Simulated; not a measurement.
Theory: DFT PBE, scalar-relativistic, plane waves, PAW. Settings: cutoff 420 eV, Γ-centred meshes spaced at most about 0.3 Å⁻¹, and about 0.25 Å⁻¹ or finer for metals (2π included), Gaussian smearing. No spin polarisation.

Each guess is relaxed in cell and atoms at zero pressure, on a coarse mesh first where it starts far from rest and then on a converged one. The steps can't lower the symmetry of the start, but it can rise. Energies are static (0 K, no zero-point motion).

Two unrelaxed guesses for Mg7Cl:

A.

```
Mg Cl
1.0
     0.00000    4.11086    4.11086
     4.11086    0.00000    4.11086
     4.11086    4.11086    0.00000
Mg Cl
7 1
Direct
  0.50000 0.00000 0.00000
  0.00000 0.50000 0.50000
  0.00000 0.50000 0.00000
  0.50000 0.00000 0.50000
  0.00000 0.00000 0.50000
  0.50000 0.50000 0.00000
  0.50000 0.50000 0.50000
  0.00000 0.00000 0.00000
```

B.

```
Mg Cl
1.0
     0.00000    4.46985    4.46985
     4.46985    0.00000    4.46985
     4.46985    4.46985    0.00000
Mg Cl
7 1
Direct
  0.23309 0.76691 0.76691
  0.76691 0.23309 0.23309
  0.76691 0.23309 0.76691
  0.23309 0.76691 0.23309
  0.76691 0.76691 0.23309
  0.23309 0.23309 0.76691
  0.50000 0.50000 0.50000
  0.00000 0.00000 0.00000
```

Question: Where do they end, and which end is lower?

Answer: A ends lower, by 0.68 eV/atom. A: Fm-3m at 17.4 Å³/atom → Fm-3m at 23.4 Å³/atom; B: Fm-3m at 22.3 Å³/atom → Fm-3m at 47.1 Å³/atom. Counting Mg atoms around Cl (those within 1.25 times the shortest such distance or 1.15 times the sum of covalent radii, 1.27 where that leaves under three; the shortest distance is added where it exceeds 1.18 times the sum of covalent radii), the end of A has Cl 12 from 3.2 Å and the end of B has Cl 6. End of A. Conventional cell: a = 9.086 Å. Mg on a site of symmetry mmm has 10 Mg at 3.21 Å and 2 Cl at 3.21 Å; Mg on a site of symmetry m-3m is surrounded by 12 Mg at 3.21 Å; Cl is surrounded by 12 Mg at 3.21 Å. End of B. Conventional cell: a = 11.468 Å. Mg on a site of symmetry 4mm has 1 Cl at 2.85 Å and 1 Mg at 2.88 Å; around Mg on a site of symmetry m-3m lie 6 Mg at 2.88 Å; around Cl lie 6 Mg at 2.85 Å.

Ends held by symmetry can be saddle points.
